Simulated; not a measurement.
## Exact exchange in TlBiS$_{2}$: computed gaps and pressures at one geometry

```cif
data_structure
_symmetry_space_group_name_H-M 'P 1'
_symmetry_Int_Tables_number 1
_cell_length_a 7.6854
_cell_length_b 7.6854
_cell_length_c 7.6854
_cell_angle_alpha 30.926
_cell_angle_beta 30.926
_cell_angle_gamma 30.926
_cell_volume 106.35
loop_
_atom_site_label
_atom_site_type_symbol
_atom_site_fract_x
_atom_site_fract_y
_atom_site_fract_z
_atom_site_occupancy
Tl1 Tl 0.50000 0.50000 0.50000 1
Bi1 Bi 0.00000 0.00000 0.00000 1
S1 S 0.26161 0.26161 0.26161 1
S2 S 0.73839 0.73839 0.73839 1
```

All runs: unnamed code, plane waves and PAW, scalar-relativistic (no spin–orbit coupling), 4×4×4 k-mesh, Gaussian smearing of 0.05 eV, no spin polarisation. Semilocal reference PBE: gap 0.34 eV, pressure 2.0 GPa. The hybrids carry no U.

How do gap and pressure depend on the exact exchange?


```
                                                    functional      gap  pressure (GPa)  cutoff (eV)  core-seconds
PBE0-type hybrid with an exact-exchange fraction taken as 1/ε∞  0.58 eV             1.7          420           370
       PBE0-type hybrid with an exact-exchange fraction of 0.1  0.71 eV             1.5          420            84
                                                         HSE06  0.74 eV             0.7          420            82
      HSE06-type hybrid with an exact-exchange fraction of 0.3  0.84 eV             0.4          420            88
      HSE06-type hybrid with a screening parameter of 0.15 Å⁻¹  0.85 eV             0.7          420            90
      HSE06-type hybrid with an exact-exchange fraction of 0.4  1.03 eV             0.0          420           100
                                                       revPBE0  1.38 eV             1.8          420            85
```

In the PBE0 form the gap grows almost linearly with the exact-exchange fraction, by 0.36 eV for each tenth. The dielectric-dependent PBE0 form takes the fraction 0.065 = 1/ε∞, that is ε∞ = 15.4. On shared hosts the hybrid runs at the reference's cutoff took roughly 27 to 120 times the core time of the semilocal one on the same mesh, with some more bands.

Caveats: core times come from shared hosts and scatter; gaps are read on a coarse mesh; spin–orbit coupling, left out, matters for gaps this small, and the order of the bands may change along the rows; stress loosely converged; the cell was built on a prototype listed for this compound, which may not be its ambient form.

Hardware used for the timed runs behind this: 4 threads of Arm Neoverse V2. The machines were shared with other jobs. The program was a development build.
